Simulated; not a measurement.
Every step of a relaxation of fluorite Ga2Pt (110), 2 layers

DFT, PBEsol, PAW with the program's default frozen-core files, scalar-relativistic; a Γ-centred 10×7×1 k mesh, Fermi–Dirac smearing of 0.08 eV, no spin polarisation. The run relaxes the atoms in the fixed cell.

Command: `dft run input.yaml --threads 2 --pin off --max-ram 4096MiB --backend cpu --events-out ev --progress --plain --runs-dir out` It took 120 s on 2 threads of Arm Neoverse V1, with other jobs on the host, peak memory 0.86 GiB.

```yaml
crystal:
  lattice:
    - [4.1866553614, 0.0, 0.0]
    - [0.0, 5.9208247931, 0.0]
    - [0.0, 0.0, 18.0933]
  atoms:
    - { symbol: Pt, position: [0.0, 0.125, 0.4421518551] }
    - { symbol: Ga, position: [0.5, 0.875, 0.4421518551] }
    - { symbol: Ga, position: [0.5, 0.375, 0.4421518551] }
    - { symbol: Pt, position: [0.5, 0.625, 0.5578481449] }
    - { symbol: Ga, position: [0.0, 0.375, 0.5578481449] }
    - { symbol: Ga, position: [0.0, 0.875, 0.5578481449] }
kpoints:
  mp_grid: { grid: [10, 7, 1] }
scf:
  occupations: { method: fermi_dirac, width: 0.08 }
hamiltonian:
  xc: pbesol
  pseudopotentials: { kind: paw }
output:
  forces: true
  stress: true
  eigenvalues: true
relax:
  f_tol: 0.01
  max_steps: 40
efield:
  axis: 3
  amplitude: 0
  dipole_correction: true
```

Each step lists its free energy a cell above the last geometry, and Cartesian positions (Å) with forces (eV/Å).

The first step:

```
step 1  dF = 37.06 meV
  Pt 0.0000 0.7401 8.0000   0.0000 0.0000 0.3451
  Ga 2.0933 5.1807 8.0000   0.0000 0.0721 0.0788
  Ga 2.0933 2.2203 8.0000   0.0000 -0.0721 0.0788
  Pt 2.0933 3.7005 10.0933   0.0000 0.0000 -0.3451
  Ga 0.0000 2.2203 10.0933   0.0000 0.0721 -0.0788
  Ga 0.0000 5.1807 10.0933   0.0000 -0.0721 -0.0788
```

Spin–orbit coupling is left out, which matters for the heavy atoms. The PAW files were made under PBE.

Q: Where does the relaxation end, and by which steps?

A: After 4 geometries, with a shortest distance of 2.514 Å. The further steps:
```
step 2  dF = 6.45 meV
  Pt 0.0000 0.7401 8.0544   0.0000 0.0000 0.1179
  Ga 2.0933 5.2040 8.0004   0.0000 0.0468 0.0401
  Ga 2.0933 2.1971 8.0004   0.0000 -0.0468 0.0401
  Pt 2.0933 3.7005 10.0389   0.0000 0.0000 -0.1179
  Ga 0.0000 2.2436 10.0929   0.0000 0.0469 -0.0401
  Ga 0.0000 5.1575 10.0929   0.0000 -0.0469 -0.0401
step 3  dF = 0.07 meV
  Pt 0.0000 0.7401 8.0832   0.0000 0.0000 0.0158
  Ga 2.0933 5.2264 8.0097   0.0000 -0.0068 -0.0014
  Ga 2.0933 2.1746 8.0097   0.0000 0.0068 -0.0014
  Pt 2.0933 3.7005 10.0101   0.0000 0.0000 -0.0158
  Ga 0.0000 2.2660 10.0836   0.0000 -0.0068 0.0013
  Ga 0.0000 5.1350 10.0836   0.0000 0.0068 0.0013
step 4  dF = 0.00 meV
  Pt 0.0000 0.7401 8.0868   0.0000 0.0000 -0.0019
  Ga 2.0933 5.2257 8.0078   0.0000 0.0027 -0.0025
  Ga 2.0933 2.1754 8.0078   0.0000 -0.0027 -0.0025
  Pt 2.0933 3.7005 10.0065   0.0000 0.0000 0.0019
  Ga 0.0000 2.2652 10.0855   0.0000 0.0027 0.0025
  Ga 0.0000 5.1358 10.0855   0.0000 -0.0027 0.0025
```
